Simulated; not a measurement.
TaTi: rattling a relaxed structure

The cell was found from a structure generator's guess, not taken from experiment.

All numbers below come from DFT PBE, scalar-relativistic, plane waves, PAW. Cutoff 420 eV; k points 24×24×10 on the computed 2-atom cell (Γ-centred); Gaussian smearing, width 0.10 eV; no spin polarisation.

The cell below (2 atoms, space group P6/mmm (No. 191)) is relaxed within its symmetry.

```cif
data_structure
_symmetry_space_group_name_H-M 'P 1'
_symmetry_Int_Tables_number 1
_cell_length_a 2.8315
_cell_length_b 2.8315
_cell_length_c 5.4181
_cell_angle_alpha 90.000
_cell_angle_beta 90.000
_cell_angle_gamma 120.000
_cell_volume 37.62
loop_
_atom_site_label
_atom_site_type_symbol
_atom_site_fract_x
_atom_site_fract_y
_atom_site_fract_z
_atom_site_occupancy
Ti1 Ti 0.00000 0.00000 0.50000 1
Ta1 Ta 0.00000 0.00000 0.00000 1
```

For the test a repeat of it with 4 atoms (edges 2.83, 2.83, 10.84 Å) was strained at random (σ = 1.5 % a component), the atoms were moved at random (σ = 0.15 Å), and all was relaxed again on a coarse 12×12×2 mesh (in the run’s order of axes) with 0.20 eV smearing, with no symmetry imposed.

These runs have no spin–orbit coupling, which can matter for Ta.

Problem. What happens?

Solution. It doesn't return. The energy falls by 433 meV/atom on that mesh, the volume changes by -5.1 %, and the end has space group Cccm (No. 66) at a loose tolerance. Relaxed again on an 18×18×6 mesh with 0.10 eV smearing, the new structure lies 441 meV/atom below the first (mesh in the axes of the run's cell; the cell below is made exact in the group named). Space group Cccm (No. 66), orthorhombic, a = 2.893 Å, b = 5.121 Å, c = 9.625 Å. Ti is surrounded by 4 Ta at 2.82 Å, 6 Ti at 2.89–2.94 Å and 4 Ta at 3.48 Å; Ta is surrounded by 4 Ti at 2.82 Å, 6 Ta at 2.89–2.94 Å and 4 Ti at 3.48 Å.

```
CELL_PARAMETERS angstrom
1.44653 -2.56042 0.00000
1.44653 2.56042 0.00000
0.00000 0.00000 9.62454
ATOMIC_POSITIONS crystal
Ti 0.50000 0.50000 0.25000
Ti 0.50000 0.50000 0.75000
Ta 0.00000 0.50000 0.00000
Ta 0.50000 0.00000 0.50000
```

Wall-clock times, where recorded: PBE single point (4 atoms), 2.9 s; PBE cell relaxation (3 runs, 2 to 4 atoms), 60 s to 2.7 min each. They ran on one thread of Intel Xeon 6975P-C (Granite Rapids). Launch command: `dft run input.yaml --threads 1 --pin off --max-ram 2560MiB --backend cpu --events-out ev --progress --plain --runs-dir out`. The times give a sense of scale, and aren't a controlled comparison. The hosts were shared, and the program was a development build.
